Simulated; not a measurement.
# Trial structures of Si3AsF: starts and ends

The calculation used DFT PBE, scalar-relativistic, plane waves, PAW. All cells share a 420 eV cutoff and Γ-centred k meshes spaced at most about 0.3 Å⁻¹ (about 0.25 or finer for metals, 2π included). No spin polarisation in the final relaxations.

Each guess was relaxed in cell and atoms at zero pressure, within the symmetry of its start. These are static total energies at zero pressure. Coordination counts As or Si atoms around F (for each partner element, those within 1.25 times its shortest distance or 1.15 times the sum of covalent radii, where it is the nearest in units of that sum or under 1.3; the shortest distance is added where it is long for a bond).

```
guess     made from  start group  V start (Å³/atom)               end group  V end (Å³/atom)  coordination at the end  gap on mesh (eV)  E over the lowest end (meV/atom)
    1  GaFe3As type        P-6m2               14.7                   P-6m2             16.6           F 9 from 2.4 Å                 0                                 9
    2   BaTiO3 type        Pm-3m               13.3  Pm-3m (antiperovskite)             23.3          F 12 from 3.5 Å                 0                               832
    3   NdBPd3 type        Pm-3m               14.7  Pm-3m (antiperovskite)             17.7           F 6 from 2.2 Å                 0                               461
    4   RbClO3 type          R3m               15.7                       ?                ?                        ?                 ?                                 ?
    5    NaNO3 type          R32               17.4                     R32             19.3           F 3 from 2.2 Å                 0                                 0
    6   random cell       P6/mmm               16.4                  P6/mmm             20.4           F 2 from 2.1 Å                 0                               229
```

Guess 4 as it starts:

```cif
data_structure
_symmetry_space_group_name_H-M 'P 1'
_symmetry_Int_Tables_number 1
_cell_length_a 4.3049
_cell_length_b 4.3049
_cell_length_c 4.3049
_cell_angle_alpha 83.968
_cell_angle_beta 83.968
_cell_angle_gamma 83.968
_cell_volume 78.54
loop_
_atom_site_label
_atom_site_type_symbol
_atom_site_fract_x
_atom_site_fract_y
_atom_site_fract_z
_atom_site_occupancy
Si1 Si 0.42225 0.42225 0.81599 1
Si2 Si 0.42225 0.81599 0.42225 1
Si3 Si 0.81599 0.42225 0.42225 1
As1 As 0.97480 0.97480 0.97480 1
F1 F 0.48871 0.48871 0.48871 1
```

Question: Predict the end of this guess and its energy over the lowest end.

Answer: It ends in space group R3m (No. 160), with a = 5.010 Å, c = 15.486 Å, 22.4 Å³/atom and a gap of 0.24 eV; its coordination is F 3 from 2.2 Å. It lies 67 meV/atom over the lowest end, above guess 1 and below guess 6. Counting As or Si atoms around F, this end and the lowest (guess 5) both have F 3 from 2.2 Å. This end holds Si–Si nets (shortest 2.46 Å); the lowest (guess 5) holds Si–Si chains (shortest 2.47 Å).

Space group R3m:H (No. 160). a = 5.010 Å, b = 5.010 Å, c = 15.486 Å, α = 90.00°, β = 90.00°, γ = 120.00°
| atom | site | symmetry | x | y | z |
| --- | --- | --- | --- | --- | --- |
| Si | 9b | .m | 0.0055 | 0.5027 | 0.1281 |
| As | 3a | 3m | 0.6667 | 0.3333 | 0.2544 |
| F | 3a | 3m | 0.3333 | 0.6667 | 0.2373 |

The zero of energy is the elements' standard structures at the same level (F₂ as a molecule); no fitted shifts are applied.

Question: Is the lowest end bound against the elements?

Answer: No: its formation energy is +0.06 eV/atom. A positive value: parting into the elements would lower its energy.

The k mesh leaves some 4 meV/atom of noise in the energy of each metallic cell. Weakly bound directions are ill-defined at this level, which has no dispersion term (R3m), and this can change margins and order among such cells. Kohn–Sham gaps at this level usually fall short of measured ones. The reference form of As is held partly by dispersion forces, which this level lacks. Cells relaxed within their symmetry can be saddle points. A lower structure may well exist outside this small set. Some candidate types were left out of the draw beforehand, so a known form may be missing.

Cost: 6 of the runs behind this (PBE cell relaxation; inputs of 5 atoms) took 13 s to 6.2 min of wall time each (median 1.7 min), on one thread of Intel Xeon at 2.7 GHz. Launch command: `dft run input.yaml --threads 1 --pin off --max-ram 2560MiB --backend cpu --events-out ev --progress --plain --runs-dir out`. The hosts were shared, and the program was a development build.
